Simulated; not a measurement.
input.yaml

```yaml
crystal:
  lattice:
    - [2.513648927, 0.0, 0.0]
    - [-1.2568244635, 2.176883827, 0.0]
    - [0.0, 0.0, 4.1160526146]
  atoms:
    - { symbol: Ni, position: [0.3333333333, 0.6666666667, 0.25], spin: 0.739 }
    - { symbol: Ni, position: [0.6666666667, 0.3333333333, 0.75], spin: 0.739 }
hamiltonian:
  xc: rpbe
  pseudopotentials:
    kind: paw
    paw:
      Ni: "pseudopotentials/Ni.paw"
basis:
  ecutwfc: 420
  fft_grid_basis: typed
kpoints:
  mp_grid: { grid: [23, 23, 13], shift: [0, 0, 0] }
magnetization:
  spin_polarized: true
scf:
  occupations: { method: fermi_dirac, width: 0.05 }
output:
  write_density: true
  write_potential: true
  elf: true
  volumetric_format: npy
```

Output

```
Engine: dft, aarch64-unknown-linux-gnu
Pseudopotentials: kind: paw
Pseudopotential: Ni, paw, valence charge 18, recommended cutoff 420 eV (normal) 
Functional definition: RPBE
  parameter kappa = 0.804
  parameter beta = 0.06672455060314922
  exchange = rpbe_x(kappa = kappa, mu = beta*pi^2/3)
  correlation = pbe_c(beta = beta)
Crystal: 2 atoms, lattice volume = 22.523 Å³
Basis set: ecut = 420 eV, 427 PW (Γ)
Bands: 23, of which v1, the nominal top of the filled ones, is band 18 counted from 1 (17 counted from 0)
Symmetry: 24 space group operations
Space group: P63/mmc (ITA 194), of the structure as read, at distance tolerance 2.8e-5 Å
Magnetic group: BNS 194.263 (UNI 1493), of the structure as read, at distance tolerance 2.8e-5 Å
k-points: 392 of 6877
Non-local potential: Ni, projectors of the file, l = 0: 3, l = 1: 2, l = 2: 3, l = 3: 1
PAW form: soft (Blöchl's): semilocal exchange-correlation on the pseudo side does not see the compensation charge
PAW frozen core: Ni, regenerated for the run's functional, and the local potential with it (the file was generated under x = pbe(κ = 0.804, μ = 0.2195149727645171), c = pbe(β = 0.06672455060314922))
PAW one-centre angular grid: Ni, 590 points (default); XC on 64 Gauss nodes
Initial density: superposition of atomic densities (chi_scale 0.1, normalization cell)
Starting moments: Σ|m| = 1.478 μB on 2 of 2 sites
Initial wavefunctions: pseudopotential atomic-orbital guess
Functional: x = rpbe, c = pbe(β = 0.06672455060314922)
iter 1 solved again at ethr=1.84e-3 eV; its pass at ethr=3.10e-3 eV (dr2=6.64e-1 eV) is discarded
SCF iter   1: F=—  HF=-11687.870526 eV  |F-HF|=—  |Δ(HF+E_count)|=         —  Δρ=7.55e-2 (↑1.50e-2 ↓7.55e-2)  dr2=6.63e-1  dr2_m=3.85e-1  M=1.765 μB ∫|m|=1.865 μB  β_m=0.30  ethr=1.84e-3  ⟨swp⟩=1.0  Hψ=91742  notcnv=0
Mixer restart at iter 1: flushing history
SCF iter   2: F=—  HF=-11687.896012 eV  |F-HF|=—  |Δ(HF+E_count)|=   2.55e-2  Δρ=3.01e-2 (↑3.01e-2 ↓1.48e-2)  dr2=3.23e-2  dr2_m=8.91e-2  M=1.611 μB ∫|m|=1.738 μB  β_m=0.34  ethr=1.84e-3  ⟨swp⟩=2.3  Hψ=28015  notcnv=0
SCF iter   3: F=—  HF=-11688.508966 eV  |F-HF|=—  |Δ(HF+E_count)|=   6.13e-1  Δρ=1.94e-2 (↑1.94e-2 ↓4.42e-3)  dr2=3.90e-2  dr2_m=1.77e-2  M=1.532 μB ∫|m|=1.682 μB  β_m=0.56  ethr=8.98e-5  ⟨swp⟩=2.3  Hψ=36055  notcnv=0  defer=8
SCF iter   4: F=—  HF=-11689.270161 eV  |F-HF|=—  |Δ(HF+E_count)|=   7.61e-1  Δρ=1.74e-2 (↑1.19e-2 ↓1.74e-2)  dr2=1.12e-1  dr2_m=2.73e-3  M=1.420 μB ∫|m|=1.603 μB  β_m=0.38  ethr=8.98e-5  ⟨swp⟩=2.5  Hψ=33974  notcnv=0  defer=14
SCF iter   5: F=—  HF=-11689.392170 eV  |F-HF|=—  |Δ(HF+E_count)|=   1.22e-1  Δρ=5.06e-3 (↑3.63e-3 ↓5.06e-3)  dr2=8.03e-3  dr2_m=2.35e-4  M=1.414 μB ∫|m|=1.602 μB  β_m=0.54  ethr=8.98e-5  ⟨swp⟩=2.7  Hψ=37445  notcnv=0  defer=101
SCF iter   6: F=—  HF=-11689.428482 eV  |F-HF|=—  |Δ(HF+E_count)|=   3.63e-2  Δρ=3.19e-3 (↑1.27e-3 ↓3.19e-3)  dr2=7.92e-4  dr2_m=9.53e-4  M=1.366 μB ∫|m|=1.563 μB  β_m=0.77  ethr=2.23e-5  ⟨swp⟩=1.1  Hψ=21517  notcnv=0  defer=101
SCF iter   7: F=—  HF=-11689.436048 eV  |F-HF|=—  |Δ(HF+E_count)|=   7.57e-3  Δρ=3.37e-3 (↑7.52e-4 ↓3.37e-3)  dr2=1.29e-3  dr2_m=7.62e-4  M=1.345 μB ∫|m|=1.546 μB  β_m=0.77  ethr=2.20e-6  ⟨swp⟩=2.0  Hψ=24954  notcnv=0  defer=101
SCF iter   8: F=—  HF=-11689.437323 eV  |F-HF|=—  |Δ(HF+E_count)|=   1.27e-3  Δρ=1.15e-3 (↑2.57e-4 ↓1.15e-3)  dr2=1.43e-4  dr2_m=8.99e-5  M=1.337 μB ∫|m|=1.538 μB  β_m=0.89  ethr=2.20e-6  ⟨swp⟩=2.0  Hψ=25395  notcnv=0  defer=102
SCF iter   9: F=—  HF=-11689.437402 eV  |F-HF|=—  |Δ(HF+E_count)|=   7.95e-5  Δρ=1.02e-4 (↑5.27e-5 ↓1.02e-4)  dr2=3.80e-7  dr2_m=1.16e-6  M=1.334 μB ∫|m|=1.535 μB  β_m=0.81  ethr=3.97e-7  ⟨swp⟩=2.1  Hψ=26538  notcnv=0  defer=110
SCF iter  10: F=—  HF=-11689.437403 eV  |F-HF|=—  |Δ(HF+E_count)|=   5.19e-7  Δρ=5.47e-5 (↑1.69e-5 ↓5.47e-5)  dr2=2.74e-7  dr2_m=2.41e-7  M=1.334 μB ∫|m|=1.535 μB  β_m=0.90  ethr=1.05e-9  ⟨swp⟩=2.2  Hψ=27726  notcnv=0  defer=110
SCF iter  11: F=—  HF=-11689.437403 eV  |F-HF|=—  |Δ(HF+E_count)|=   1.74e-7  Δρ=1.97e-5 (↑4.43e-6 ↓1.97e-5)  dr2=6.65e-8  dr2_m=1.59e-8  M=1.334 μB ∫|m|=1.535 μB  β_m=0.95  ethr=7.62e-10  ⟨swp⟩=2.0  Hψ=22631  notcnv=0  defer=111
SCF iter  12: F=—  HF=-11689.437403 eV  |F-HF|=—  |Δ(HF+E_count)|=   1.64e-8  Δρ=1.92e-6 (↑4.31e-7 ↓1.92e-6)  dr2=6.15e-10  dr2_m=1.36e-10  M=1.334 μB ∫|m|=1.535 μB  β_m=0.98  ethr=1.85e-10  ⟨swp⟩=2.0  Hψ=24913  notcnv=0  defer=111
SCF iter  13: F=-11689.437403 eV  HF=-11689.437403 eV  |F-HF|=2.76e-10  |Δ(HF+E_count)|=  1.56e-10  Δρ=1.19e-6 (↑4.23e-7 ↓1.19e-6)  dr2=3.55e-10  dr2_m=3.42e-11  M=1.334 μB ∫|m|=1.535 μB  ethr=1.71e-12  ⟨swp⟩=2.3  Hψ=56711  notcnv=0
SCF 1 converged in 13 iterations: F = -11689.437403 eV  dr2 = 3.55e-10
SCF converged after 13 iterations
Magnetization: 1.3338 μB (18.6669 up, 17.3331 down)
Absolute magnetization: 1.5365 μB (∫|ρ↑−ρ↓|, with the PAW one-centre terms)
Spin contamination: 0.0168 ħ² per cell (⟨S²⟩ above its minimum at these occupations)
Per-site moments (μB) at R_I (Å): [(0.7096038294831966, 1.0368801823928595), (0.7096038294831967, 1.0368801823928595)]
Free energy (F): -11689.437403 eV
Harris-Foulkes:  -11689.437403 eV  (|F-HF|=2.76e-10)
Internal energy: -11689.399900 eV  (E = F + TS)
E sigma→0 (E₀):  -11689.418652 eV
Entropy (-TS):   -0.037503 eV (-18.752 meV/atom)
Fermi energy:    17.588619 eV
--- Per-component energies (eV) ---
  E_band       = -589.756414
  E_kinetic    = 562.395383
  E_local      = -6989.477259  (includes V_loc(G=0)·N_el)
  E_nonlocal   = 1271.917368
  E_hartree    = 2917.073724
  E_xc         = -168.890336
  E_vxc        = -217.473727  (∫ρ·V_xc dr)
  E_paw        = -3270.745566  (= ΣΔE_a)
  E_vpaw       = -1051.264596  (= ΣTr[D̂ρ^β])
  E_aug_tail   = 0.001025  (compensation charges beyond the density's cutoff)
  E_ewald      = -6011.585549
  E_core_change = -0.088691  (= ΣΔE_core)
  E_smearing   = -0.037503  (= −TS)
  E_closure    = -0.000000  (closes the sum)
  Σ components = -11689.437403   (vs F -11689.437403, Δ=0.00e0)
--- Band table (eV; the first three rows and the last of 784) ---
  k-point 0 ↑: bands = ["-86.2237", "-86.1958", "-46.6012", "-46.4524", "-46.4524", "-46.4251", "-46.4251", "-46.4120", "8.6806", "12.8438", "15.1719", "15.2627", "15.2627", "15.5168", "15.5168", "15.8990", "15.8990", "16.7992", "16.7992", "17.1973", "22.8905", "39.6366", "41.3459"]
  k-point 1 ↑: bands = ["-86.2233", "-86.1962", "-46.5985", "-46.4520", "-46.4520", "-46.4255", "-46.4255", "-46.4147", "8.7370", "12.8188", "15.1590", "15.2506", "15.2506", "15.5041", "15.5041", "15.9283", "15.9283", "16.7958", "16.7958", "16.9519", "23.2664", "39.6300", "41.4017"]
  k-point 2 ↑: bands = ["-86.2221", "-86.1974", "-46.5905", "-46.4508", "-46.4508", "-46.4266", "-46.4266", "-46.4229", "8.9051", "12.7307", "15.1219", "15.2231", "15.2231", "15.4684", "15.4684", "16.0065", "16.0065", "16.3850", "16.7839", "16.7839", "24.2367", "39.5278", "40.2726"]
  k-point 391 ↓: bands = ["-85.2983", "-85.2981", "-45.7069", "-45.7061", "-45.6721", "-45.6655", "-45.5830", "-45.5820", "14.5747", "14.6241", "14.8657", "14.8703", "15.4251", "15.4289", "16.5632", "16.6679", "17.6428", "17.6617", "22.8027", "22.8186", "24.4505", "24.9602", "26.4935"]
```

Run time: the run behind this (2 atoms in its input) took 21 s of wall time on 2 threads (processor not recorded). The program was a development build.
